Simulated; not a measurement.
## ZrMo₂, a known structure type with other elements, at an estimated volume

```
CELL_PARAMETERS angstrom
0.00000 3.71571 3.71571
3.71571 0.00000 3.71571
3.71571 3.71571 0.00000
ATOMIC_POSITIONS crystal
Mo 0.62500 0.62500 0.62500
Mo 0.12500 0.62500 0.62500
Mo 0.62500 0.62500 0.12500
Mo 0.62500 0.12500 0.62500
Zr 0.00000 0.00000 0.00000
Zr 0.25000 0.25000 0.25000
```

Method: r2SCAN, no spin polarisation; PAW, plane waves to 500 eV, 8×8×8 Γ-centred mesh, fermi-dirac occupations (width 0.1 eV), atoms fixed.

(1) Metal or insulator?

(2) What is the formation energy?

(3) Is the cell too large or too small?

(4) How is the charge shared?

(5) Describe some of the short contacts.

Origin: a known structure type with other elements, at an estimated volume, so it need not be a known compound.

Answers

(1) It is a metal, with about 3 states/eV a cell as the mean within 0.25 eV of the Fermi level, mostly Mo d (55 %) and Zr d (29 %).

(2) -0.09 eV an atom against the elements' usual phases (free molecules for gases, crystals otherwise, with no correction for O₂ or N₂), so it is bound against them; other compounds may still compete. Relaxing would lower it.

(3) The pressure is 14.4 GPa (compression positive), so with the atoms held at these fractions the cell would first expand.

(4) Bader charges in e: Zr +1.40, Mo -0.70. In the mean Zr gives up most and Mo takes most.

(5) Mo–Mo at 2.63 Å: least valence density 0.43 e/Å³ and ELF 0.25 there. Mo–Zr at 3.08 Å: least valence density 0.22 e/Å³ and ELF 0.24 there. Zr–Zr at 3.22 Å: least valence density 0.15 e/Å³ and ELF 0.14 there. Both are smooth PAW fields, read partly inside the augmentation spheres.

Cost: the run behind this (6 atoms in its input) took 61 s on one thread of Arm Neoverse V2, with a peak memory of 0.78 GiB. Command: `dft run input.yaml --threads 1 --pin off --max-ram 2560MiB --backend cpu --events-out ev --progress --plain --runs-dir out`. The host was shared with other jobs. The program was a development build.
